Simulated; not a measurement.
Structure types of InAs were relaxed at one common pressure (all-electron LAPW under PBE, scalar-relativistic, no spin polarisation, zero temperature). They take these volumes:

```csv
type,space group,V (Å³/atom)
rocksalt,Fm-3m,16.67
CsCl,Pm-3m,15.77
zincblende,F-43m,19.71
wurtzite,P6_3mc,19.57
NiAs,P6_3/mmc,16.75
```

Q: At about which pressure, and is the densest type also the lowest in enthalpy?

A: 51 GPa. The densest is CsCl, and it is also the lowest in enthalpy among these.

Timing: 5 timed runs behind this (inputs of 2 to 4 atoms) took 28 to 83 s of wall time each (median 39 s), on one thread of Intel Xeon 6975P-C (Granite Rapids). The hosts were shared, so the times are rough. The program was a development build.
